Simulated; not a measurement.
SbRh: levels along high-symmetry lines

```xyz
2
Lattice="0.0000 2.9522 2.9522 2.9522 0.0000 2.9522 2.9522 2.9522 0.0000" Properties=species:S:1:pos:R:3 pbc="T T T"
Rh    0.0000    0.0000    0.0000
Sb    1.4761    1.4761    1.4761
```

Atom numbers follow the list: Rh1, Sb2.

The cell was built from the zincblende type and relaxed in the same program, and has space group F-43m; it needn't be a known or the stable phase.

No spin–orbit coupling, which matters for the heavy atoms here.

Theory: DFT, PBE, all-electron LAPW, scalar-relativistic.

Sampling and basis: a Γ-centred 11×11×11 k mesh, Fermi–Dirac smearing of 0.08 eV, basis error target 0.25 meV/atom, no spin polarisation.

Points in fractions of the reciprocal vectors of this cell: Γ (0, 0, 0), X (-0.5, -0.5, 0), U (-0.375, -0.375, 0.25), K (-0.375, 0, 0.375), L (0, 0, 0.5), W (-0.5, -0.25, 0.25). The path joins them by straight lines in the order Γ–X–U–K–Γ–L–W–X; legs that retrace an earlier one aren't tabulated. Energies are in eV from the Fermi level.

**Question.** List the levels at U between -8 and 6 eV.

**Answer.** -4.14, -2.80, -2.76, -2.22, -1.81, -1.10, -0.33, 0.80, 5.43.

**Question.** List the levels at K between -8 and 6 eV.

**Answer.** -4.14, -2.80, -2.76, -2.22, -1.81, -1.10, -0.33, 0.80, 5.43.

**Question.** List the levels at Γ between -8 and 6 eV.

**Answer.** -3.57 (×3), -1.86 (×2), 4.43, 4.45 (×3).

**Question.** What is the band gap?

**Answer.** none: bands cross the Fermi level, a metal.

The run behind this (2 atoms in its input) took 24 s of wall time on one thread (processor not recorded). The command was `dft run input.yaml --threads 1 --pin off --max-ram 2048MiB --backend cpu --events-out ev --progress --plain --runs-dir out`. The program was a development build.
